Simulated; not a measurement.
All numbers below come from DFT PBE, scalar-relativistic, plane waves, PAW. All cells share a 420 eV cutoff and Γ-centred k meshes spaced at most about 0.3 Å⁻¹ (about 0.25 or finer for metals, 2π included). No spin polarisation.

All energies are static (0 K, no zero-point motion).

Two forms of SiSn4 were relaxed alike.

A.

```cif
data_structure
_symmetry_space_group_name_H-M 'P2/m'
_symmetry_Int_Tables_number 10
_cell_length_a 5.5566
_cell_length_b 3.8858
_cell_length_c 6.1596
_cell_angle_alpha 90.000
_cell_angle_beta 93.856
_cell_angle_gamma 90.000
_cell_volume 132.70
loop_
_atom_site_label
_atom_site_type_symbol
_atom_site_symmetry_multiplicity
_atom_site_Wyckoff_symbol
_atom_site_fract_x
_atom_site_fract_y
_atom_site_fract_z
_atom_site_occupancy
Si1 Si 1 h 0.50000 0.50000 0.50000 1
Sn1 Sn 2 n 0.75146 0.50000 0.12871 1
Sn2 Sn 2 m 0.19370 0.00000 0.30906 1
```

B.

```cif
data_structure
_symmetry_space_group_name_H-M 'I4/mmm'
_symmetry_Int_Tables_number 139
_cell_length_a 8.3330
_cell_length_b 8.3330
_cell_length_c 3.7791
_cell_angle_alpha 90.000
_cell_angle_beta 90.000
_cell_angle_gamma 90.000
_cell_volume 262.42
loop_
_atom_site_label
_atom_site_type_symbol
_atom_site_symmetry_multiplicity
_atom_site_Wyckoff_symbol
_atom_site_fract_x
_atom_site_fract_y
_atom_site_fract_z
_atom_site_occupancy
Si1 Si 2 b 0.00000 0.00000 0.50000 1
Sn1 Sn 8 i 0.23141 0.50000 0.50000 1
```

Task: Which would you expect to be lower, and how large is the difference?

Result: They are level within the accuracy (4 meV/atom apart, with B the lower in these runs). A has space group P2/m (No. 10), 26.5 Å³/atom and no gap on its mesh; B has space group I4/mmm (No. 139), 26.2 Å³/atom and no gap. Counting Sn atoms around Si (those within 1.25 times the shortest such distance or 1.15 times the sum of covalent radii), A has Si 6 and B has Si 8. Even the lower one lies +0.18 eV/atom against the reference forms of the elements (uncorrected), so neither is stable at this level. Origin: A, invented, then shaken at random and relaxed again; B, invented. Shaken at random and relaxed again, B came back.

For metals, differences of a few meV/atom aren't resolved. Cells without such a test can be saddle points.

Neither arrangement of SiSn4 is preferred: raising the number of Sn atoms around Si from 6 to 8 changes the energy hardly at all. The likely reason is a trade-off, in which the extra contacts in B are individually longer and weaker, so that the total bonding stays about the same while the packing becomes slightly denser. In both cells Si has given up the four short, directional sp³ bonds it forms in the diamond structure. The absence of a gap fits such over-coordinated, delocalised bonding.

The cost of +0.18 eV/atom against the elements is chemically reasonable. Si and Sn belong to the same group and differ little in electronegativity, so charge transfer offers almost nothing to offset the lost Si–Si bonds and the size mismatch. This agrees with the known Si–Sn system, which has no intermediate compounds and very little mutual solubility in the solid. The result doesn't extend to tetrahedral, diamond-like Si–Sn alloys, which can be grown as metastable films and keep the directional bonding that both cells lack.
